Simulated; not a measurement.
# Mg2Ge: a single-point run

The task is a single-point run on Mg2Ge. The structure is shown as the input types it.

Computed with an electronic-structure code (density functional or hybrid calculation with the settings of its input, plane waves (as first typed), unless a step's input says otherwise).

4 further runs of the same task are left out: 4 that didn't finish.

## 1. The system as given

It takes space group Fm-3m (No. 225, cubic). The conventional cell has a = 6.366 Å, b = 6.366 Å, c = 6.366 Å, α = 90.00°, β = 90.00°, γ = 90.00°. Around Ge (site symmetry m-3m) lie 8 Mg at 2.76 Å. Mg (site symmetry -43m) is surrounded by 4 Ge at 2.76 Å.

As a file:

```
CELL_PARAMETERS angstrom
0.00000 3.18310 3.18310
3.18310 0.00000 3.18310
3.18310 3.18310 0.00000
ATOMIC_POSITIONS crystal
Ge 0.00000 0.00000 0.00000
Mg 0.25000 0.25000 0.25000
Mg 0.75000 0.75000 0.75000
```

## 2. The calculation

File input.yaml:

```yaml
crystal:
  lattice:
    - [0.0, 3.183101237, 3.183101237]
    - [3.183101237, 0.0, 3.183101237]
    - [3.183101237, 3.183101237, 0.0]
  atoms:
    - { symbol: Ge, position: [0.0, 0.0, 0.0] }
    - { symbol: Mg, position: [0.25, 0.25, 0.25] }
    - { symbol: Mg, position: [0.75, 0.75, 0.75] }
kpoints:
  mp_grid: { grid: [6, 6, 6] }
hamiltonian:
  xc: pbe
scf:
  occupations: { method: fermi_dirac, width: 0.02 }
  n_extra_bands: 4
  convergence: { dr2_threshold: 1.0e-20 }
  max_iter: 62
output:
  forces: true
  stress: true
  eigenvalues: true
```

On the command line:

```sh
dft run input.yaml --threads 4 --pin off --max-ram 3686MiB --backend cpu --events-out ev --progress --plain --runs-dir out
```

What happens when this is run?

This run ends as converged. Convergence says nothing about whether the input makes sense.

Look at the input: scf.convergence.dr2_threshold is 1.0e-20. The risk: threshold needlessly tight. Once met, so tight a threshold does no harm; it costs cycles.

Run again and compare: delete scf.convergence.dr2_threshold (the default then holds).

Time and hardware: of two timed runs behind this (inputs of 3 atoms), the shorter took 1.5 s of wall time and the longer 2.8 s, on 4 threads (processor not recorded). Of these: PBE single point, 1.5 s. The program was a development build.
